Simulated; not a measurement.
Molecular dynamics on a 2×2×1 supercell (16 atoms) of In2SbN (ordering on zincblende), relaxed with r2SCAN. Forces come from PBEsol in a PAW code: a Nosé-Hoover thermostat at fixed volume, 200 K, steps of 1.5 fs. Classical nuclei, no spin polarisation; a few dozen steps show the first response, not equilibrium. The structure comes from a prototype and may be hypothetical.

```yaml
crystal:
  lattice:
    - [7.7064868493, 0.0, 0.0]
    - [0.0, 7.7064868493, 0.0]
    - [0.0, 0.0, 6.4592854883]
  atoms:
    - { symbol: "N", position: [0.0, 0.0, 0.0] }
    - { symbol: In, position: [0.0, 0.25, 0.828374665] }
    - { symbol: Sb, position: [0.25, 0.25, 0.5] }
    - { symbol: In, position: [0.25, 0.0, 0.171625335] }
    - { symbol: "N", position: [0.0, 0.5, 0.0] }
    - { symbol: In, position: [0.0, 0.75, 0.828374665] }
    - { symbol: Sb, position: [0.25, 0.75, 0.5] }
    - { symbol: In, position: [0.25, 0.5, 0.171625335] }
    - { symbol: "N", position: [0.5, 0.0, 0.0] }
    - { symbol: In, position: [0.5, 0.25, 0.828374665] }
    - { symbol: Sb, position: [0.75, 0.25, 0.5] }
    - { symbol: In, position: [0.75, 0.0, 0.171625335] }
    - { symbol: "N", position: [0.5, 0.5, 0.0] }
    - { symbol: In, position: [0.5, 0.75, 0.828374665] }
    - { symbol: Sb, position: [0.75, 0.75, 0.5] }
    - { symbol: In, position: [0.75, 0.5, 0.171625335] }
kpoints:
  mp_grid: { grid: [2, 2, 2] }
hamiltonian:
  xc: pbesol
scf:
  occupations: { method: fermi_dirac, width: 0.02 }
md:
  ensemble: nvt_nose_hoover
  temperature: 200
  timestep: 1.5
  n_steps: 40
  initial_velocities: maxwell_boltzmann
  seed: 9692
```

Run as `dft run input.yaml --threads 4 --pin off --max-ram 3686MiB --backend cpu --events-out ev --progress --plain --runs-dir out`.

Task: What wall time did it need on 4 threads of Arm Neoverse V1, on a shared host, and what peak of host memory did it reach?

Result: About 3.1 min, with a peak of 1.5 GiB.

| step | t (fs) | T (K) | free energy F from step 0 (meV/atom) | kinetic energy (meV/atom) | largest force (eV/Å) |
| --- | --- | --- | --- | --- | --- |
| 0 | 0 | 200 | 0.0 | 24.2 | 0.32 |
| 1 | 1.5 | 199 | 0.2 | 24.1 | 0.37 |
| 2 | 3 | 196 | 0.5 | 23.8 | 0.41 |
| 3 | 4.5 | 193 | 0.9 | 23.3 | 0.46 |
| 4 | 6 | 188 | 1.5 | 22.8 | 0.50 |
| 5 | 7.5 | 182 | 2.2 | 22.0 | 0.53 |
| 6 | 9 | 175 | 3.1 | 21.2 | 0.64 |
| 7 | 10.5 | 167 | 4.0 | 20.3 | 0.75 |
| 8 | 12 | 159 | 5.0 | 19.3 | 0.86 |
| 9 | 13.5 | 151 | 5.9 | 18.3 | 0.96 |
| 10 | 15 | 144 | 6.9 | 17.4 | 1.04 |
| 11 | 16.5 | 137 | 7.7 | 16.6 | 1.10 |
| 12 | 18 | 132 | 8.3 | 16.0 | 1.14 |
| 13 | 19.5 | 128 | 8.8 | 15.5 | 1.16 |
| 14 | 21 | 126 | 9.0 | 15.3 | 1.16 |
| 15 | 22.5 | 126 | 9.1 | 15.3 | 1.13 |
| 16 | 24 | 128 | 8.9 | 15.5 | 1.07 |
| 17 | 25.5 | 130 | 8.6 | 15.8 | 1.00 |
| 18 | 27 | 134 | 8.1 | 16.3 | 0.91 |
| 19 | 28.5 | 139 | 7.6 | 16.9 | 0.82 |
| 20 | 30 | 144 | 7.0 | 17.5 | 0.78 |
| 21 | 31.5 | 150 | 6.4 | 18.1 | 0.74 |
| 22 | 33 | 154 | 5.8 | 18.7 | 0.71 |
| 23 | 34.5 | 159 | 5.4 | 19.2 | 0.69 |
| 24 | 36 | 162 | 5.0 | 19.6 | 0.69 |
| 25 | 37.5 | 164 | 4.8 | 19.9 | 0.69 |
| 26 | 39 | 165 | 4.7 | 20.0 | 0.70 |
| 27 | 40.5 | 165 | 4.8 | 20.0 | 0.71 |
| 28 | 42 | 164 | 5.0 | 19.9 | 0.75 |
| 29 | 43.5 | 161 | 5.3 | 19.6 | 0.79 |
| 30 | 45 | 158 | 5.8 | 19.2 | 0.84 |
| 31 | 46.5 | 154 | 6.4 | 18.7 | 0.88 |
| 32 | 48 | 149 | 7.0 | 18.1 | 0.91 |
| 33 | 49.5 | 144 | 7.7 | 17.5 | 0.95 |
| 34 | 51 | 139 | 8.4 | 16.8 | 0.98 |
| 35 | 52.5 | 134 | 9.1 | 16.2 | 1.00 |
| 36 | 54 | 129 | 9.7 | 15.7 | 1.02 |
| 37 | 55.5 | 126 | 10.2 | 15.2 | 1.04 |
| 38 | 57 | 123 | 10.6 | 14.9 | 1.04 |
| 39 | 58.5 | 121 | 10.9 | 14.7 | 1.04 |
| 40 | 60 | 121 | 11.0 | 14.6 | 1.04 |

The temperature goes from 200 K to 121 K in 60 fs. The thermostat hasn't had time to restore it. The atoms start on their lattice sites with kinetic energy alone, so much of it first passes into potential energy. By the last step the atoms have moved 0.10 Å in the root mean square, the drift of the whole cell taken out, 0.16 Å at most.

Positions (Å) and forces (eV/Å) at step 40:
```
N    0.016  -0.085  -0.058     0.197   0.111   0.363
In   0.010   1.980   5.493    -0.120  -0.518  -0.042
Sb   1.920   1.934   3.298    -0.008  -0.042  -0.280
In   2.027  -0.033   1.055    -0.976   0.349   0.060
N   -0.060   3.889   0.100    -0.375   0.544  -0.721
In  -0.011   5.777   5.240     0.139  -0.182   0.837
Sb   1.903   5.756   3.178     0.176  -0.035  -0.032
In   1.839   3.865   1.040     0.525  -0.317   0.432
N    3.857  -0.109  -0.035     0.440  -0.154   0.047
In   3.904   1.857   5.451     0.008   0.399  -0.043
Sb   5.799   1.865   3.214     0.032   0.164   0.198
In   5.805   0.050   1.074     0.153  -0.099  -0.546
N    3.757   3.843   0.014     0.529   0.311  -0.106
In   3.832   5.741   5.280     0.006  -0.351   0.174
Sb   5.800   5.860   3.279    -0.360  -0.002  -0.216
In   5.722   3.902   1.147    -0.366  -0.178  -0.124
```
